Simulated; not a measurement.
**Energy ranking of Ca4YB4 structures**

Computed with DFT PBE, scalar-relativistic, plane waves, PAW. Settings: cutoff 420 eV, Γ-centred meshes spaced at most about 0.3 Å⁻¹, and about 0.25 Å⁻¹ or finer for metals (2π included), Gaussian smearing. No spin polarisation.

Formation energies are uncorrected and refer to the elements' standard structures at the same level.

These are static total energies at zero pressure. The comparison covers the computed candidates alone.

Invented guesses were relaxed alike, and ends that match in structure were merged. ΔE counts from the first row. Coordination counts B atoms around Ca and Y (those within 1.25 times the shortest such distance or 1.15 times the sum of covalent radii, 1.27 where that leaves under three; a plus sign parts nearer from farther groups; the shortest distance is added where it exceeds 1.18 times the sum of covalent radii; a slash parts the counts of unlike sites). The ends were matched against large subsets of the Crystallography Open Database and the Materials Project, so a missing match doesn't prove that a structure is unreported.

```csv
#,reached from,type and space group,atoms,Å³/atom,coordination,ΔE (meV/atom),gap on mesh (eV),in databases
1,"a relaxed cell, shaken at random and relaxed again",C2/m (No. 12),9,20.7,"Ca 3+2/5, Y 2+4",0,0.00,no match
2,random cell,P-4m2 (No. 115),9,24.6,"Ca 6/2+8 from 5.3 Å, Y 0",137,0.00,no match
3,TiCu4S4 type (I-42m),I-42m (No. 121),9,24.0,"Ca 4, Y 2+4",825,0.00,no match
4,random cell,P6/mmm (No. 191),9,23.3,"Ca 3, Y 2+12 from 3.8 Å",1310,0.00,no match
```

The lowest: Space group C2/m (No. 12), monoclinic, a = 11.083 Å, b = 5.242 Å, c = 6.503 Å, β = 98.9°. Around Ca on its first site lie 5 B at 2.78–2.88 Å, 1 Ca at 2.96 Å, 4 Ca at 3.40–3.55 Å and 2 Y at 3.54 Å; around Ca on its second site lie 3 B at 2.87–2.90 Å, 1 Ca at 2.96 Å, 2 B at 3.39 Å, 4 Ca at 3.40–3.55 Å and 3 Y at 3.66–3.82 Å; around Y lie 2 B at 2.89 Å, 4 B at 3.36 Å and 10 Ca at 3.54–3.82 Å; B on a site of symmetry m is surrounded by 2 B at 1.69 Å, 4 Ca at 2.78–2.87 Å and 1 Y at 2.89 Å; B on a site of symmetry 2 is surrounded by 3 B at 1.66–1.69 Å and 4 Ca at 2.88–2.90 Å. Its energy over the elements is +0.07 eV/atom. A positive value: parting into the elements would lower its energy. An observed structure of this formula, if there is one, may be missing.

Space group C2/m (No. 12). a = 11.083 Å, b = 5.242 Å, c = 6.503 Å, α = 90.00°, β = 98.91°, γ = 90.00°
```csv
atom,site,symmetry,x,y,z
Ca,4i,m,0.8492,0.5000,0.1960
Ca,4i,m,0.8373,0.5000,0.7387
Y,2c,2/m,0.0000,0.0000,0.5000
B,4i,m,0.8803,0.0000,0.0716
B,4g,2,0.0000,0.8415,0.0000
```

The second: Space group P-4m2 (No. 115), tetragonal, a = 3.591 Å, c = 17.186 Å. Ca on its first site has 4 B at 2.65 Å, 2 B at 2.88 Å, 4 Ca at 3.59 Å, 4 B at 3.61 Å, 2 B at 3.89 Å and 2 Ca at 3.97 Å; Ca on its second site is surrounded by 4 Ca at 3.59 Å, 4 Y at 3.80 Å and 2 Ca at 3.97 Å; Y is surrounded by 4 Y at 3.59 Å and 8 Ca at 3.80 Å; around B lie 3 B at 1.69–1.71 Å, 1 B at 1.90 Å, 2 Ca at 2.65 Å and 1 Ca at 2.88 Å. Counting B atoms around Ca and Y, the first has Ca 3+2/5, Y 2+4 and the second has Ca 6/2+8 from 5.3 Å, Y 0. The first holds B–B units of three or more atoms (shortest 1.66 Å); the second holds B–B nets (shortest 1.69 Å). Shaken at random and relaxed again, row 4 falls into row 1, 1.31 eV/atom lower, so it is a saddle point or a shallow minimum. Cells without such a test can be saddle points. Some candidate types were left out of the draw beforehand, so a known form may be missing.
